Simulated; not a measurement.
RbAcSe2 (NaFeO2-type structure)

Method: PBE, scalar-relativistic; no spin polarisation; PAW, 600 eV, Γ-centred 6×6×6 mesh, 0.05 eV Gaussian smearing. The datasets are the program's generated set soft_2.

```xyz
4
Lattice="2.3076 1.3323 8.0378 -2.3076 1.3323 8.0378 0.0000 -2.6645 8.0378" Properties=species:S:1:pos:R:3 pbc="T T T"
Rb    0.0000    0.0000   12.0567
Ac    0.0000    0.0000    0.0000
Se    0.0000    0.0000    6.3710
Se    0.0000    0.0000   17.7423
```

The start was a prototype's sites filled with these elements, not a measured cell.

The geometry was relaxed with PBE and stays fixed; the gap of the first row includes a band path, the others are on their meshes. A negative pressure means that the level wants a smaller cell.

```json
{"level": "PBE", "k-mesh": "6×6×6", "gap (eV)": "2.52", "P (GPa)": "0.0", "f electrons (Löwdin)": "0.48", "rough cost (core-min)": "–"}
{"level": "r²SCAN", "k-mesh": "6×6×6", "gap (eV)": "2.92", "P (GPa)": "-0.3", "f electrons (Löwdin)": "0.47", "rough cost (core-min)": "1"}
{"level": "PBE with spin–orbit coupling", "k-mesh": "6×6×6", "gap (eV)": "2.36", "P (GPa)": "-0.1", "f electrons (Löwdin)": "0.45", "rough cost (core-min)": "4"}
{"level": "PBEsol", "k-mesh": "6×6×6", "gap (eV)": "2.42", "P (GPa)": "-1.7", "f electrons (Löwdin)": "0.48", "rough cost (core-min)": "0.5"}
```

Q: Give the gap and the pressure for LDA (6×6×6).

A: Gap 2.36 eV, pressure -2.8 GPa; cost roughly 28 core-seconds.

**Reading the ladder.**

To first order a pressure P at this geometry moves the equilibrium volume by ΔV/V ≈ P/B0, with B0 = 28 GPa from PBE's equation of state: r²SCAN −0.29/28.4 = −1.0 %, about 36.7 Å³/atom; PBEsol −1.66/28.4 = −5.8 %, about 34.9 Å³/atom; LDA −2.84/28.4 = −10.0 %, about 33.4 Å³/atom (from 37.07). These are estimates, not relaxations, and those over 6 % overshoot where the cell shrinks, since it stiffens.

The pressures rise from LDA over PBEsol to PBE. The gradient terms favour an uneven density and so weaken the binding; PBEsol's are smaller than PBE's, and LDA has none.

Spin–orbit coupling narrows the gap on the mesh by 0.15 eV: it mixes and splits the levels near the band edges, and the outer parts move into the gap.

Semilocal functionals underestimate band gaps, commonly by a third or more.

Pressures are a third of the stress tensor's trace; costs are rough, on shared cores (Arm Neoverse V1).
